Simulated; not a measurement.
# 64-atom supercell of chalcopyrite CuAlS2

What do PBEsol, HSE06 and r²SCAN give for the perfect crystal in this cell, and at what cost?

Program: an electronic-structure code, PAW, plane waves. These are calculated values, not measurements.

**1. The system as built**

64 atoms (16 Cu, 16 Al, 32 S); a = 10.509 Å, b = 10.509 Å, c = 10.460 Å, α = 90.00°, β = 90.00°, γ = 90.00°.

The runs, in order: (2) PBEsol single point at the Γ point alone, on 1 × NVIDIA GB300 Max-Q with 8 threads of Arm Neoverse-V2; (3) HSE06 single point at the Γ point alone, on 1 × NVIDIA GB300 Max-Q with 8 threads of Arm Neoverse-V2; (4) r²SCAN single point at the Γ point alone, on 1 × NVIDIA GB300 Max-Q with 8 threads of Arm Neoverse-V2.

**2. PBEsol on the given atoms**

in.yaml

```yaml
crystal:
  lattice:
    - [10.509416, -0.000016, -0.000020]
    - [-0.000016, 10.509416, -0.000020]
    - [-0.000020, -0.000020, 10.460495]
  atoms:
    - { symbol: Cu, position: [0.000000, 0.000000, 0.000000] }
    - { symbol: Cu, position: [0.000000, 0.500000, 0.000000] }
    - { symbol: Cu, position: [0.500000, 0.000000, 0.000000] }
    - { symbol: Cu, position: [0.500000, 0.500000, 0.000000] }
    - { symbol: Cu, position: [0.000000, 0.250000, 0.250000] }
    - { symbol: Cu, position: [0.000000, 0.750000, 0.250000] }
    - { symbol: Cu, position: [0.500000, 0.250000, 0.250000] }
    - { symbol: Cu, position: [0.500000, 0.750000, 0.250000] }
    - { symbol: Cu, position: [0.250000, 0.000000, 0.750000] }
    - { symbol: Cu, position: [0.250000, 0.500000, 0.750000] }
    - { symbol: Cu, position: [0.750000, 0.000000, 0.750000] }
    - { symbol: Cu, position: [0.750000, 0.500000, 0.750000] }
    - { symbol: Cu, position: [0.250000, 0.250000, 0.500000] }
    - { symbol: Cu, position: [0.250000, 0.750000, 0.500000] }
    - { symbol: Cu, position: [0.750000, 0.250000, 0.500000] }
    - { symbol: Cu, position: [0.750000, 0.750000, 0.500000] }
    - { symbol: Al, position: [0.000000, 0.000000, 0.500000] }
    - { symbol: Al, position: [0.000000, 0.500000, 0.500000] }
    - { symbol: Al, position: [0.500000, 0.000000, 0.500000] }
    - { symbol: Al, position: [0.500000, 0.500000, 0.500000] }
    - { symbol: Al, position: [0.250000, 0.000000, 0.250000] }
    - { symbol: Al, position: [0.250000, 0.500000, 0.250000] }
    - { symbol: Al, position: [0.750000, 0.000000, 0.250000] }
    - { symbol: Al, position: [0.750000, 0.500000, 0.250000] }
    - { symbol: Al, position: [0.250001, 0.250000, 0.000000] }
    - { symbol: Al, position: [0.250001, 0.750000, 0.000000] }
    - { symbol: Al, position: [0.750001, 0.250000, 0.000000] }
    - { symbol: Al, position: [0.750001, 0.750000, 0.000000] }
    - { symbol: Al, position: [0.000000, 0.250001, 0.750000] }
    - { symbol: Al, position: [0.000000, 0.750001, 0.750000] }
    - { symbol: Al, position: [0.500000, 0.250001, 0.750000] }
    - { symbol: Al, position: [0.500000, 0.750001, 0.750000] }
    - { symbol: S, position: [0.125751, 0.125000, 0.125000] }
    - { symbol: S, position: [0.125751, 0.625000, 0.125000] }
    - { symbol: S, position: [0.625752, 0.125000, 0.125000] }
    - { symbol: S, position: [0.625752, 0.625000, 0.125000] }
    - { symbol: S, position: [0.124249, 0.125000, 0.625000] }
    - { symbol: S, position: [0.124249, 0.625000, 0.625000] }
    - { symbol: S, position: [0.624249, 0.125000, 0.625000] }
    - { symbol: S, position: [0.624249, 0.625000, 0.625000] }
    - { symbol: S, position: [0.374249, 0.375001, 0.125000] }
    - { symbol: S, position: [0.374249, 0.875001, 0.125000] }
    - { symbol: S, position: [0.874249, 0.375001, 0.125000] }
    - { symbol: S, position: [0.874249, 0.875001, 0.125000] }
    - { symbol: S, position: [0.375001, 0.124249, 0.375000] }
    - { symbol: S, position: [0.375001, 0.624249, 0.375000] }
    - { symbol: S, position: [0.875001, 0.124249, 0.375000] }
    - { symbol: S, position: [0.875001, 0.624249, 0.375000] }
    - { symbol: S, position: [0.125000, 0.375752, 0.375000] }
    - { symbol: S, position: [0.125000, 0.875752, 0.375000] }
    - { symbol: S, position: [0.625000, 0.375752, 0.375000] }
    - { symbol: S, position: [0.625000, 0.875752, 0.375000] }
    - { symbol: S, position: [0.125000, 0.374249, 0.875000] }
    - { symbol: S, position: [0.125000, 0.874249, 0.875000] }
    - { symbol: S, position: [0.625000, 0.374249, 0.875000] }
    - { symbol: S, position: [0.625000, 0.874249, 0.875000] }
    - { symbol: S, position: [0.375752, 0.375001, 0.625000] }
    - { symbol: S, position: [0.375752, 0.875001, 0.625000] }
    - { symbol: S, position: [0.875752, 0.375001, 0.625000] }
    - { symbol: S, position: [0.875752, 0.875001, 0.625000] }
    - { symbol: S, position: [0.375001, 0.125751, 0.875000] }
    - { symbol: S, position: [0.375001, 0.625752, 0.875000] }
    - { symbol: S, position: [0.875001, 0.125751, 0.875000] }
    - { symbol: S, position: [0.875001, 0.625752, 0.875000] }
kpoints:
  mp_grid: { grid: [1, 1, 1] }
hamiltonian:
  xc: pbesol
scf:
  occupations: { method: fermi_dirac, width: 0.01 }
output:
  forces: true
  eigenvalues: true
  stress: true
  populations: true
  eigenstates: { kpoints: [[0, 0, 0]], e_range: [-6.0, 6.0], localisation: true }
```

Launch:

```
$ dft run in.yaml --threads 8 --pin off --max-ram 118750MiB --runs-dir r --events-out ev --progress --plain --backend cuda --devices 0,
```

**3. HSE06 single point**

Edit in.yaml of step 2 so:

```diff
@@ -73,3 +73,3 @@
 hamiltonian:
-  xc: pbesol
+  xc: hse06
 scf:
@@ -79,3 +79,2 @@
   eigenvalues: true
-  stress: true
   populations: true
```

**4. Single point with r²SCAN**

Edit in.yaml of step 3 so:

```diff
@@ -73,3 +73,3 @@
 hamiltonian:
-  xc: hse06
+  xc: r2scan
 scf:
```

Before running it: what results should come out? Wanted: for each run, top filled to lowest empty; energy; pressure.

As calculated:

```
 level         time  top filled to lowest empty (eV)  energy (eV/atom)  pressure (GPa)
PBEsol  3.3 s (GPU)                             1.72        -2221.5786            0.32
 HSE06   32 s (GPU)                             3.09        -2242.7187               -
r²SCAN  4.9 s (GPU)                             2.23        -2246.7649               -
```

**In words.** At the same k points, PBEsol gives a spacing 1.37 eV smaller and r²SCAN gives a spacing 0.87 eV smaller than the 3.09 eV of HSE06. Exact exchange costs time: HSE06 ran about 9.6 times as long as PBEsol on the same kind of device. With one k point the spacing samples only the states that fold onto it, so it can exceed the gap over the zone.
